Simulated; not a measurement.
## GeS: phonons across the zone

These are results of DFT PBE+D3(BJ), scalar-relativistic, plane waves, PAW, not measurements. Plane waves to 420 eV; Γ-centred k mesh 12×12×4; fixed occupations. No spin polarisation. Phonons by linear response, acoustic sum rule imposed.

The cell, relaxed at this level:
```xyz
4
Lattice="3.4765 0.0000 0.0000 -1.7382 3.0107 0.0000 0.0000 0.0000 10.3454" Properties=species:S:1:pos:R:3 pbc="T T T"
Ge    0.0000    0.0000    7.1511
Ge    0.0000    0.0000    3.1944
S     0.0000    2.0072    8.5126
S     0.0000    2.0072    1.8329
```

It was reached by relaxing an invented guess, and it needn't be the stable form of this composition. The q mesh is coarse, so values between its points are rough.

Force constants from linear response on a 2×2×1 q mesh.

Q: Is the structure dynamically stable on this mesh?

A: No: at q = (0.000, 0.000, 0.000) a mode is imaginary, 22i cm⁻¹.

Q: Give the frequencies (cm⁻¹; i marks imaginary ones) at the irreducible q points, in fractions of the reciprocal vectors, the Γ row without the LO field.

A:
| q | star | frequencies |
| --- | --- | --- |
| 0.000 0.000 0.000 | 1 | 22i 22i 0 0 0 51 240 240 241 241 371 379 |
| 0.000 -0.500 0.000 | 3 | 50 76 77 82 114 124 232 234 282 290 321 328 |

The PBE+D3(BJ) phonon run behind this took 8.5 min (wall time) on one thread of Intel Xeon 6975P-C (Granite Rapids), with a peak memory of 1.8 GiB. Launch command: `dft run input.yaml --threads 1 --pin off --max-ram 2048MiB --backend cpu --events-out ev --progress --plain --runs-dir out`. The host was shared with other jobs. The program was a development build.
